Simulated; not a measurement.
# Re: strong compression

One table from this session's results is given with a row withheld; the runs are named, their logs left out.

Program: an electronic-structure code. Level of theory: DFT, PBE, norm-conserving pseudopotentials, the program's default files, scalar-relativistic. These are calculated values, not measurements.

7 further runs of the same task are left out: 7 that didn't finish.

## The structure to begin with

It takes space group I4_1/amd (No. 141, tetragonal). Conventional cell: a = 5.037 Å, b = 5.037 Å, c = 2.604 Å, α = 90.00°, β = 90.00°, γ = 90.00°. Around Re (site symmetry -4m2) lie 6 Re at 2.60 Å.

As a file:

```cif
data_structure
_symmetry_space_group_name_H-M 'I4_1/amd:1'
_symmetry_Int_Tables_number 141
_cell_length_a 5.0369
_cell_length_b 5.0369
_cell_length_c 2.6042
_cell_angle_alpha 90.000
_cell_angle_beta 90.000
_cell_angle_gamma 90.000
_cell_volume 66.07
loop_
_atom_site_label
_atom_site_type_symbol
_atom_site_symmetry_multiplicity
_atom_site_Wyckoff_symbol
_atom_site_fract_x
_atom_site_fract_y
_atom_site_fract_z
_atom_site_occupancy
Re1 Re 4 b 0.00000 0.00000 0.50000 1
```

The file gives the conventional cell by its symmetry; the runs use the cell typed in the input.

Whether this phase is the stable one at these pressures isn't tested.

Atoms are numbered in the order of the input: Re1, Re2.

The first run:

The input, input.yaml:

```yaml
crystal:
  lattice:
    - [-2.5184255564, 2.5184255564, 1.3020871887]
    - [2.5184255564, -2.5184255564, 1.3020871887]
    - [2.5184255564, 2.5184255564, -1.3020871887]
  atoms:
    - { symbol: Re, position: [-0.375, -0.125, -0.25] }
    - { symbol: Re, position: [0.375, 0.125, 0.25] }
kpoints:
  mp_grid: { grid: [18, 18, 18] }
scf:
  occupations: { method: fermi_dirac, width: 0.1 }
hamiltonian:
  xc: pbe
  pseudopotentials: { kind: nc }
output:
  forces: true
  stress: true
  eigenvalues: true
```

On the command line:

```
$ dft run input.yaml --threads 1 --pin off --max-ram 2048MiB --backend cpu --events-out ev --progress --plain --runs-dir out
```

Among the steps run: Volume scaled by 1, norm-conserving; Volume scaled by 0.85, norm-conserving; Volume scaled by 0.65, norm-conserving; Volume scaled by 0.45, norm-conserving; Volume scaled by 0.4, norm-conserving.

One of the session's tables, all rows but one given; the rest of the session is left out.

```
              method  volume over the first  volume (Å³/atom)  pressure (GPa)
                 PAW                      1            16.517            0.00
                 PAW                   0.95                 ?               ?
                 PAW                   0.85            14.039           66.12
                 PAW                   0.75            12.388          152.62
                 PAW                   0.65            10.736          307.35
                 PAW                   0.55             9.084          600.63
                 PAW                   0.45             7.433         1213.52
                 PAW                    0.4             6.607         1784.76
 PAW (cutoff 600 eV)                    0.4             6.607         1784.38
PAW (level accurate)                   0.45             7.433         1204.63
     norm-conserving                      1            16.517            0.21
     norm-conserving                   0.85            14.039           66.53
     norm-conserving                   0.65            10.736          308.14
     norm-conserving                   0.45             7.433         1213.06
     norm-conserving                    0.4             6.607         1780.57
```

**Question.** Estimate the row for PAW, 0.95.

As computed: volume (Å³/atom): 15.691; pressure (GPa): 16.40. In the column «volume (Å³/atom)» it lies between norm-conserving, 0.85 (14.039) and PAW, 1 (16.517).

Caveats from the session: Rows by PAW come from runs of the same series that aren't printed here.

Cost: 23 timed runs behind this (inputs of 2 atoms) took 12 to 88 s of wall time each (median 27 s), on one thread of Arm Neoverse V1. The hosts were shared, and the program was a development build.
